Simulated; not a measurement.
Theory: DFT PBE, scalar-relativistic, plane waves, PAW. Settings: cutoff 420 eV, Γ-centred meshes spaced at most about 0.3 Å⁻¹, and about 0.25 Å⁻¹ or finer for metals (2π included), Gaussian smearing. No spin polarisation.

Each guess is relaxed in cell and atoms at zero pressure, on a coarse mesh first where it starts far from rest and then on a converged one. The steps can't lower the symmetry of the start, but it can rise. Energies are static (0 K, no zero-point motion).

Two unrelaxed guesses for La3Si2F:

Guess 1.

```yaml
crystal:
  lattice:
    - [3.99080, 0.00000, 0.00000]
    - [0.00000, 3.99080, 0.00000]
    - [0.00000, 0.00000, 8.23272]
  atoms:
    - { symbol: La, position: [0.50000, 0.00000, 0.00000] }
    - { symbol: La, position: [0.00000, 0.50000, 0.00000] }
    - { symbol: La, position: [0.00000, 0.00000, 0.50000] }
    - { symbol: Si, position: [0.00000, 0.00000, 0.15021] }
    - { symbol: Si, position: [0.00000, 0.00000, 0.84979] }
    - { symbol: F, position: [0.00000, 0.00000, 0.00000] }
```

Guess 2.

```yaml
crystal:
  lattice:
    - [4.24760, 0.00000, 0.00000]
    - [-2.12380, 3.67853, 0.00000]
    - [0.00000, 0.00000, 7.40450]
  atoms:
    - { symbol: La, position: [0.66667, 0.33333, 0.35293] }
    - { symbol: La, position: [0.33333, 0.66667, 0.64707] }
    - { symbol: La, position: [0.00000, 0.00000, 0.50000] }
    - { symbol: Si, position: [0.66667, 0.33333, 0.69023] }
    - { symbol: Si, position: [0.33333, 0.66667, 0.30977] }
    - { symbol: F, position: [0.00000, 0.00000, 0.00000] }
```

Question: Which guess leads to the lower structure, and by how much?

Answer: Guess 2 ends lower, by 1.27 eV/atom. Guess 1: P4/mmm at 21.9 Å³/atom → P4/mmm at 41.7 Å³/atom; Guess 2: P-3m1 at 19.3 Å³/atom → P-3m1 at 26.4 Å³/atom. The shortest distance is 2.26 Å (Si–F) in the end of guess 1 and 2.89 Å (La–F) in the end of guess 2. End of guess 1. Conventional cell: a = 5.031 Å, c = 9.880 Å. La on a site of symmetry mmm is surrounded by 2 F at 2.52 Å and 4 Si at 3.38 Å; around Si lie 1 F at 2.26 Å, 1 La at 2.68 Å and 4 La at 3.38 Å; around F lie 2 Si at 2.26 Å and 4 La at 2.52 Å; 1 more site not described. End of guess 2. Conventional cell: a = 4.336 Å, c = 9.743 Å. Around La on a site of symmetry 3m lie 3 F at 2.89 Å and 3 Si at 2.96 Å; Si has 6 La at 2.96–3.12 Å; F is surrounded by 6 La at 2.89 Å; 1 more site not described.

Ends held by symmetry can be saddle points.
